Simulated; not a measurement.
# HgB6As2Pb3Cl4: input and output

input.yaml

```yaml
crystal:
  lattice:
    - [6.465643, -0.136051, 0.182553]
    - [-0.117267, 5.332859, -0.069297]
    - [0.151759, -0.114174, 9.098353]
  atoms:
    - { symbol: Hg, position: [0.288609, 0.260679, 0.449924] }
    - { symbol: Pb, position: [0.708081, 0.771823, 0.558494] }
    - { symbol: Pb, position: [0.527159, 0.245642, 0.840439] }
    - { symbol: Pb, position: [0.4718, 0.758344, 0.163024] }
    - { symbol: As, position: [0.77597, 0.262139, 0.313435] }
    - { symbol: As, position: [0.225231, 0.741166, 0.690386] }
    - { symbol: B, position: [0.722639, 0.25192, 0.106833] }
    - { symbol: B, position: [0.256307, 0.742923, 0.882471] }
    - { symbol: B, position: [0.592459, 0.011563, 0.365763] }
    - { symbol: B, position: [0.399724, 0.495689, 0.643266] }
    - { symbol: B, position: [0.409377, 0.995817, 0.645543] }
    - { symbol: B, position: [0.590167, 0.487095, 0.344691] }
    - { symbol: Cl, position: [0.24341, 0.246807, 0.086284] }
    - { symbol: Cl, position: [0.751796, 0.741268, 0.907016] }
    - { symbol: Cl, position: [0.888041, 0.243776, 0.662144] }
    - { symbol: Cl, position: [0.108264, 0.752947, 0.3456] }
kpoints:
  mp_grid: { grid: [3, 4, 2], shift: [0.5, 0.0, 0.5] }
magnetization:
  spin_polarized: true
scf:
  occupations: { method: gaussian, width: 0.0128 }
  lower_state_search: "off"
  max_iter: 200
hamiltonian:
  pseudopotentials: { kind: paw }
  xc: pbesol
total_charge: -1
basis:
  ecutwfc: 420
  fft_grid_basis: typed
output:
  forces: true
  stress: true
  eigenvalues: true
  bader: true
  populations: true
  elf: true
  write_potential: true
  volumetric_format: npy
  dos:
    e_range: [-12, 8]
    de: 0.05
    projected: { site_lists: { As: [As], B: [B], Cl: [Cl], Hg: [Hg], Pb: [Pb] } }
    method: { smearing: { sigma: 0.1, scheme: gaussian } }
checkpoint:
  read: saved_state
```

The run starts from an earlier solution of this cell. The state carries no moments; the state need not be the lowest.

Excerpt of what it printed:

```
Pseudopotentials: kind: paw
Pseudopotential: Hg, paw, valence charge 20, recommended cutoff 420 eV (normal), Hg.paw
Pseudopotential: Pb, paw, valence charge 14, recommended cutoff 420 eV (normal), Pb.paw
Pseudopotential: As, paw, valence charge 15, recommended cutoff 420 eV (normal), As.paw
Pseudopotential: B, paw, valence charge 3, recommended cutoff 420 eV (normal), B.paw
Pseudopotential: Cl, paw, valence charge 7, recommended cutoff 420 eV (normal), Cl.paw
Functional definition: PBEsol
  exchange = pbesol_x
  correlation = pbesol_c
Crystal: 16 atoms, lattice volume = 313.374 Å³
Basis set: ecut = 420 eV, 6131 PW (Γ), exchange–correlation on 90×72×128 points (8 copies of the dense FFT grid, shifted against one another)
Bands: 86, of which v1, the nominal top of the filled ones, is band 70 counted from 1 (69 counted from 0)
Symmetry: 1 space group operations
Space group: P1 (ITA 1), of the structure as read, at distance tolerance 6.8e-5 Å
k-points: 12 of 24 (time reversal used)
Initial density: read from a saved state, or passed on in memory by an earlier SCF of this step, an earlier step, the calling program or the single point that the run made first
Functional: x = pbesol(κ = 0.804, μ = 0.1235), c = pbesol(β = 0.046)
SCF iter   1: F=—  Δρ=9.20e-4  dr2=3.89e-3  dr2_m=0.00e0  M=0.000 μB ∫|m|=0.000 μB
SCF iter   2: F=—  Δρ=6.51e-4  dr2=1.82e-3  dr2_m=0.00e0  M=0.000 μB ∫|m|=0.000 μB
SCF iter   3: F=—  Δρ=7.90e-5  dr2=1.39e-4  dr2_m=0.00e0  M=0.000 μB ∫|m|=0.000 μB
SCF iter   4: F=—  Δρ=3.60e-5  dr2=2.67e-5  dr2_m=0.00e0  M=0.000 μB ∫|m|=0.000 μB
SCF iter   5: F=—  Δρ=1.42e-5  dr2=6.88e-6  dr2_m=0.00e0  M=0.000 μB ∫|m|=0.000 μB
SCF iter   6: F=—  Δρ=5.22e-6  dr2=1.37e-6  dr2_m=0.00e0  M=0.000 μB ∫|m|=0.000 μB
SCF iter   7: F=—  Δρ=2.78e-6  dr2=3.35e-7  dr2_m=0.00e0  M=0.000 μB ∫|m|=0.000 μB
SCF iter   8: F=-63694.0480 eV  Δρ=1.46e-6  dr2=9.96e-8  dr2_m=0.00e0  M=0.000 μB ∫|m|=0.000 μB
Magnetization: 0.0000 μB (69.5000 up, 69.5000 down)
Absolute magnetization: 0.0000 μB (∫|ρ↑−ρ↓|)
Spin contamination: 0.0000 ħ² per cell (⟨S²⟩ above its minimum at these occupations)
Per-site moments (μB) at R_I (Å): [(0.0, 0.9321), (0.0, 0.9752), (0.0, 0.9598), (0.0, 0.9889), (0.0, 0.7195), (0.0, 0.7294), (0.0, 0.7944), (0.0, 0.7294), (0.0, 0.7456), (0.0, 0.7412), (0.0, 0.7466), (0.0, 0.7195), (0.0, 1.1671), (0.0, 1.1912), (0.0, 1.1478), (0.0, 1.1621)]
Free energy (F): -63694.0480 eV
Harris-Foulkes:  -63694.0480 eV  (|F-HF|=8.90e-9)
Internal energy: -63694.0464 eV  (E = F + TS)
E sigma→0 (E₀):  -63694.0472 eV
Entropy (-TS):   -0.0016 eV (-0.100 meV/atom)
Fermi energy:    7.6834 eV
--- Per-component energies (eV) ---
  E_band       = -1245.5594
  E_kinetic    = 2605.8182
  E_local      = -13618.4163  (includes V_loc(G=0)·N_el)
  E_nonlocal   = 0.3817
  E_hartree    = 6149.7500
  E_xc         = -1649.9071
  E_vxc        = -1533.5931  (∫ρ·V_xc dr)
  E_paw        = -47178.1564  (= ΣΔE_a)
  E_vpaw       = -999.2699  (= ΣTr[D̂ρ^β])
  E_aug_tail   = 0.0014  (compensation charges beyond the density's cutoff)
  E_ewald      = -10006.3677
  E_core_change = 2.8499  (= ΣΔE_core)
  E_smearing   = -0.0016  (= −TS)
  E_deformation_potential = -13.6482  (in the stress; not in F)
--- Stress (GPa, compression-positive) ---
        9.6837      -0.5177      -1.5664
       -0.5177      11.4956       1.0122
       -1.5664       1.0122       5.0371
  P = ⅓ Tr σ = 8.7388 GPa (87.388 kbar)
--- Bader charges: 16 sites ---
  site symbol  charge [e]  shift [e]    m [muB]
     0     Hg      0.1055     0.0007     0.0000
     1     Pb      0.6292     0.0000     0.0000
     2     Pb      0.8170     0.0002     0.0000
     3     Pb      0.8020     0.0000     0.0000
     4     As     -0.4497     0.0685     0.0000
     5     As     -0.4261     0.0458     0.0000
     6      B      0.0104     0.0023     0.0000
     7      B      0.0399     0.0026     0.0000
     8      B     -0.0561     0.0094     0.0000
     9      B      0.0307     0.0301     0.0000
    10      B     -0.0323     0.0191     0.0000
    11      B      0.1260     0.0568     0.0000
    12     Cl     -0.6363     0.0000     0.0000
    13     Cl     -0.6467     0.0000     0.0000
    14     Cl     -0.6635     0.0000     0.0000
    15     Cl     -0.6498     0.0000     0.0000
```

Origin: a cell with a point defect, so it need not be a known compound. Caveats: the input typed no starting moments; an odd electron count with no moments left, so an order that this cell can't hold may lie lower; the k mesh is coarse if the cell is a metal; atoms or cell far from equilibrium; charged cell with a uniform background.

Time and hardware: the run behind this (16 atoms in its input) took 1.8 min of wall time on 2 threads (processor not recorded). The program was a development build.
